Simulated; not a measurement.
Theory: DFT PBE, scalar-relativistic, plane waves, PAW. Several structures of C₃N₂ were relaxed, and the powder pattern of one of them was computed from 10° to 70° in 2θ (λ = 1.5406 Å; lines under 1 % are left out).

Cu Kα1 powder pattern (kinematic, no thermal factors).
```
2θ (°)  relative intensity
 11.62                  29
 13.30                 100
 17.70                  11
 23.36                  75
 26.80                  49
 26.98                  29
 29.29                   6
 35.36                   2
 35.84                  37
 35.86                   1
 37.82                   2
 40.26                   2
 40.68                   3
 43.24                   1
 44.91                   1
 45.33                   1
 46.95                   2
 47.43                   4
 47.77                   6
 49.82                   3
 51.60                   1
 55.21                   3
 55.62                   7
 60.76                   5
 64.50                   1
```

Question: Which structure gives it?
1.

```
C N
1.0
     2.12419    1.22640    2.47537
    -2.12419    1.22640    2.47537
     0.00000   -2.45280    2.47537
C N
3 2
Direct
  0.50000 0.15038 0.84962
  0.84962 0.50000 0.15038
  0.15038 0.84962 0.50000
  0.16804 0.16804 0.16804
  0.83196 0.83196 0.83196
```

2.

```
C N
1.0
     2.50214    0.00000    0.00000
     0.00000    6.64901    0.00000
     0.00000    0.00000    7.60948
C N
3 2
Direct
  0.00000 0.00000 0.50000
  0.50000 0.00000 0.00000
  0.00000 0.00000 0.00000
  0.50000 0.00000 0.50000
  0.50000 0.50000 0.50000
```

3.

```
C N
1.0
     2.52876    0.00000    0.00000
    -1.26438    2.18997    0.00000
     0.00000    0.00000    5.15531
C N
3 2
Direct
  0.33333 0.66667 0.44865
  0.66667 0.33333 0.55135
  0.00000 0.00000 0.00000
  0.33333 0.66667 0.16781
  0.66667 0.33333 0.83219
```

Answer: 2. Its strongest line, at 2θ = 13.30°, has d = λ/(2 sin θ) = 6.649 Å and is the (0 1 0) reflection of the conventional Pmmm cell with a = 2.502 Å, b = 6.649 Å, c = 7.609 Å. The others have their strongest lines at 36.3° (1); 44.9° (3).

The cells needn't be stable.
